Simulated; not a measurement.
**Zn₄Si₂NO₇, a cell with a point defect**

```
CELL_PARAMETERS angstrom
-3.55328 3.55731 3.30346
3.55179 -3.55951 3.30423
3.57103 3.57727 -3.30585
ATOMIC_POSITIONS crystal
Zn 0.37205 0.28103 0.40499
Zn 0.71323 0.12607 0.09433
Zn 0.87484 0.96787 0.58342
Zn 0.02581 0.62106 0.89843
Si 0.51037 0.50476 0.00806
Si 0.25539 0.75885 0.50038
O 0.62395 0.44376 0.79701
O 0.56129 0.36623 0.18215
O 0.64628 0.82646 0.20217
O 0.16870 0.37646 0.80667
O 0.13701 0.42930 0.33185
N 0.19016 0.87091 0.29886
O 0.10568 0.80490 0.68310
O 0.57887 0.89741 0.70569
```

Method: PBE, collinear spin; PAW, plane waves to 420 eV, 4×4×4 (shifted by 0.5, 0, 0 steps) mesh, fermi-dirac occupations (width 0.0331 eV), atoms fixed. The cell carries a charge of -1 e on a uniform background.

The state carries no moments; the state need not be the lowest.

(1) What is the band gap?

(2) Which orbitals make up the band edges?

(3) Which element gives electrons and which takes them?

(4) Where is the largest force?

Origin: a cell with a point defect, so it need not be a known compound. Caveats: the input typed no starting moments; an odd or shifted mesh can miss the band edges, so this level's true gap may be smaller; atoms or cell far from equilibrium; charged cell with a uniform background.

## Answers

(1) The gap on the k mesh is 1.19 eV; the mesh may miss the band edges, so the true gap of this level can be smaller.

(2) Within 0.7 eV of the edges, the states project mainly on N p (72 %) and O p (16 %) below the gap and on Zn s (54 %) and O s (19 %) above it.

(3) Bader charges in e: Zn +1.18 to +1.27, Si +3.23, N -1.92, O -1.52 to -1.46. In the mean Si gives up most and N takes most.

(4) The largest is on N12: 5.07 eV/Å, components (-0.36, -3.98, 3.11). It makes 173° with the line to a nearest neighbour, Si6 at 1.58 Å, pointing away from it.

Cost: the run behind this (14 atoms in its input) needed 2 min of wall time on 2 threads (processor not recorded). The program was a development build.
